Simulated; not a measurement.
# Pressure against volume in SiP5

The cell was found from a proposed guess, not taken from experiment.

Level of theory: DFT PBE, scalar-relativistic, plane waves, PAW. Cutoff 420 eV, Γ-centred 12×12×2 mesh (12-atom cell), Gaussian smearing of 0.10 eV, no spin polarisation.

```xyz
12
Lattice="3.4391 0.0000 0.0000 -1.7196 2.9784 0.0000 0.0000 0.0000 25.2665" Properties=species:S:1:pos:R:3 pbc="T T T"
Si    0.0000    0.0000   24.0917
Si    0.0000    0.0000    1.1747
P     1.7196    0.9928   23.0417
P     0.0000    1.9856    2.2248
P     0.0000    1.9856   18.6563
P     0.0000    0.0000   17.4967
P     1.7196    0.9928    6.6102
P     0.0000    0.0000    7.7698
P     1.7196    0.9928   15.6136
P     0.0000    1.9856   14.4526
P     0.0000    1.9856    9.6529
P     1.7196    0.9928   10.8138
```

The cell was set to several volumes, with shape and atoms relaxed at each where symmetry leaves them free. Pressure is positive in compression, and energies count from the lowest row. No row has a gap on its mesh.

```csv
row,V (Å³/atom),P (GPa),ΔE (meV/atom)
1,18.979,1.51,8.2
2,19.626,?,?
3,20.273,0.36,1.2
4,20.920,0.12,0.2
5,21.567,0.02,0.0
6,22.214,-0.02,0.1
7,22.861,-0.05,0.3
8,23.724,-0.09,0.5
```

Problem. Find B = −V·ΔP/ΔV from rows 4 and 6 and from rows 1 and 3, and from the two its slope B′ and its value B0 at zero pressure.

Solution. Rows 4 and 6 give −(20.920 + 22.214)/2 × (-0.02 − (0.12))/(22.214 − 20.920) = 2.3 GPa at a mean pressure of 0.05 GPa. Rows 1 and 3 give −(18.979 + 20.273)/2 × (0.36 − (1.51))/(20.273 − 18.979) = 17.4 GPa at a mean pressure of 0.94 GPa. So B′ = (17.4 − 2.3)/(0.94 − (0.05)) = 16.97 and B0 = 2.3 − 16.97 × (0.05) = 1.5 GPa. A third-order Birch–Murnaghan fit to all the energies gives B0 = 3.5 GPa and B′ = 27.7.

Problem. Estimate the pressure and energy of row 2.

Solution. From row 5, V0 = 21.567 × (1 + (0.02)/1.5) = 21.855 Å³/atom. Murnaghan's form P = (B0/B′)·[(V0/V)^B′ − 1] gives (1.5/16.97) × [(21.855/19.626)^16.97 − 1] = 0.46 GPa; the computed pressure is 0.81 GPa, so the estimate is off by -0.35 GPa. The work of compression from row 3, with the mean of the two pressures, gives ΔE = 1.2 + (0.46 + 0.36)/2 × (20.273 − 19.626)/160.2 × 1000 = 2.9 meV/atom (1 eV/Å³ = 160.2 GPa); the computed value is 3.5 meV/atom.

Weakly bound directions are ill-defined at this level, which has no dispersion term. All volumes keep the k mesh of the relaxed cell. A later test with randomly moved atoms came back to the same energy, though modes that don't fit the test's cell weren't probed.

Wall-clock times with 12 atoms in the input, where recorded: PBE cell relaxation (2 runs), 1.7 to 1.9 min each; PBE fixed-volume relaxation (7 runs), 3.9 to 11 min each. They ran on one thread of Intel Xeon at 2.5 GHz (Skylake/Cascade Lake). Launch command: `dft run input.yaml --threads 1 --pin off --max-ram 2560MiB --backend cpu --events-out ev --progress --plain --runs-dir out`. This isn't a like-for-like benchmark. The hosts were shared with other jobs. The program was a development build.
